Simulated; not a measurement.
Level of theory: DFT PBE, scalar-relativistic, plane waves, PAW. Settings: cutoff 420 eV, Γ-centred meshes spaced at most about 0.3 Å⁻¹, and about 0.25 Å⁻¹ or finer for metals (2π included), Gaussian smearing. No spin polarisation.

Temperature and zero-point effects are left out.

Question: Order these relaxed structures of Cd3SnO by energy, lowest first, with the energy over the lowest of them.
A.

```cif
data_structure
_symmetry_space_group_name_H-M 'P4/mmm'
_symmetry_Int_Tables_number 123
_cell_length_a 3.2848
_cell_length_b 3.2848
_cell_length_c 10.0765
_cell_angle_alpha 90.000
_cell_angle_beta 90.000
_cell_angle_gamma 90.000
_cell_volume 108.72
loop_
_atom_site_label
_atom_site_type_symbol
_atom_site_symmetry_multiplicity
_atom_site_Wyckoff_symbol
_atom_site_fract_x
_atom_site_fract_y
_atom_site_fract_z
_atom_site_occupancy
Cd1 Cd 2 g 0.00000 0.00000 0.20850 1
Cd2 Cd 1 c 0.50000 0.50000 0.00000 1
Sn1 Sn 1 b 0.00000 0.00000 0.50000 1
O1 O 1 d 0.50000 0.50000 0.50000 1
```

B.

```cif
data_structure
_symmetry_space_group_name_H-M 'P4mm'
_symmetry_Int_Tables_number 99
_cell_length_a 3.1537
_cell_length_b 3.1537
_cell_length_c 10.5060
_cell_angle_alpha 90.000
_cell_angle_beta 90.000
_cell_angle_gamma 90.000
_cell_volume 104.49
loop_
_atom_site_label
_atom_site_type_symbol
_atom_site_symmetry_multiplicity
_atom_site_Wyckoff_symbol
_atom_site_fract_x
_atom_site_fract_y
_atom_site_fract_z
_atom_site_occupancy
Cd1 Cd 1 a 0.00000 0.00000 0.19507 1
Cd2 Cd 1 b 0.50000 0.50000 0.97712 1
Cd3 Cd 1 b 0.50000 0.50000 0.41896 1
Sn1 Sn 1 a 0.00000 0.00000 0.71291 1
O1 O 1 a 0.00000 0.00000 0.50760 1
```

Answer: B (0 meV/atom), A (37 meV/atom). Forms: B P4mm; A P4/mmm. Counting Cd or Sn atoms around O (for each partner element, those within 1.25 times its shortest distance or 1.15 times the sum of covalent radii, where it is the nearest in units of that sum or under 1.3): B has O 5; A has O 4. Both come from invented guesses.

Cells relaxed within their symmetry can be saddle points. Some types were kept out of the candidates beforehand, so the set may lack a known form.
